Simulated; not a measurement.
# YbO (rocksalt): zero-pressure volume and bulk modulus with BLYP + D3(BJ)

One table from this session's results is given with a row withheld; the runs are named, their logs left out.

Computed with an electronic-structure code (DFT BLYP + D3(BJ), scalar-relativistic, plane waves, PAW, unless a step's input says otherwise).

## Starting point

The structure is cubic, space group Fm-3m (No. 225). Conventional cell: a = 4.860 Å, b = 4.860 Å, c = 4.860 Å, α = 90.00°, β = 90.00°, γ = 90.00°. Yb (site symmetry m-3m) is surrounded by 6 O at 2.43 Å. O (site symmetry m-3m) is surrounded by 6 Yb at 2.43 Å.

As a file:

```cif
data_structure
_symmetry_space_group_name_H-M 'P 1'
_symmetry_Int_Tables_number 1
_cell_length_a 3.4365
_cell_length_b 3.4365
_cell_length_c 3.4365
_cell_angle_alpha 60.000
_cell_angle_beta 60.000
_cell_angle_gamma 60.000
_cell_volume 28.70
loop_
_atom_site_label
_atom_site_type_symbol
_atom_site_fract_x
_atom_site_fract_y
_atom_site_fract_z
_atom_site_occupancy
Yb1 Yb 0.50000 0.50000 0.50000 1
O1 O 0.00000 0.00000 0.00000 1
```

At PBE, an earlier run found -2.90 GPa for this cell of 14.349 Å³/atom (8×8×8 mesh), no gap.

The first run:

The input, input.yaml:

```yaml
crystal:
  lattice:
    - [0.0, 2.4299996048, 2.4299996048]
    - [2.4299996048, 0.0, 2.4299996048]
    - [2.4299996048, 2.4299996048, 0.0]
  atoms:
    - { symbol: Yb, position: [0.5, 0.5, 0.5] }
    - { symbol: O, position: [0.0, 0.0, 0.0] }
basis:
  ecutwfc: 420
  ecutrho_ratio: 4
kpoints:
  mp_grid: { grid: [8, 8, 8] }
hamiltonian:
  xc: blyp
  dispersion: d3bj
scf:
  occupations: { method: gaussian, width: 0.05 }
output:
  forces: true
  stress: true
  eigenvalues: true
```

On the command line:

```
> dft run input.yaml --threads 4 --pin off --max-ram 6144MiB --backend cpu --events-out ev --progress --plain --runs-dir out
```

Steps of the session up to this table: At the given cell; Stepping to 13.740 Å³/atom; Stepping to 13.548 Å³/atom; Volume × 0.98 of the new zero; Volume × 1.02 of the new zero; Volume × 0.96 of the new zero; Volume × 1.04 of the new zero.

One of the session's tables, all rows but one given; the rest of the session is left out.

It belongs to the step «Energy and pressure against volume». 

```
volume (Å³/atom)  energy (meV/atom)  pressure (GPa)
          13.006               9.05            5.69
          13.277               2.00            2.63
          13.548               0.00           -0.07
          13.819                  ?               ?
          14.090               8.03           -4.53
```

**Question.** Estimate the row for volume (Å³/atom) = 13.819.

Worked estimate for «energy (meV/atom)». A straight line through the neighbours (13.548, 0.00) and (14.090, 8.03) gives 0.00 + (8.03 − 0.00) × (13.819 − 13.548) / (14.090 − 13.548) = 4.02; a parabola fitted to 3 rows on both sides gives 2.01.

As computed: energy (meV/atom): 2.00; pressure (GPa): -2.38. In «energy (meV/atom)» the line misses by +2.02 and the parabola by +0.01.

Time and hardware: 8 of the runs behind this (inputs of 2 atoms) took 0.49 to 1.7 s of wall time each (median 0.59 s), on 4 threads of Intel Xeon Platinum 8375C (Ice Lake). For example: PBE single point, 1.7 s. The hosts were shared, and the program was a development build.
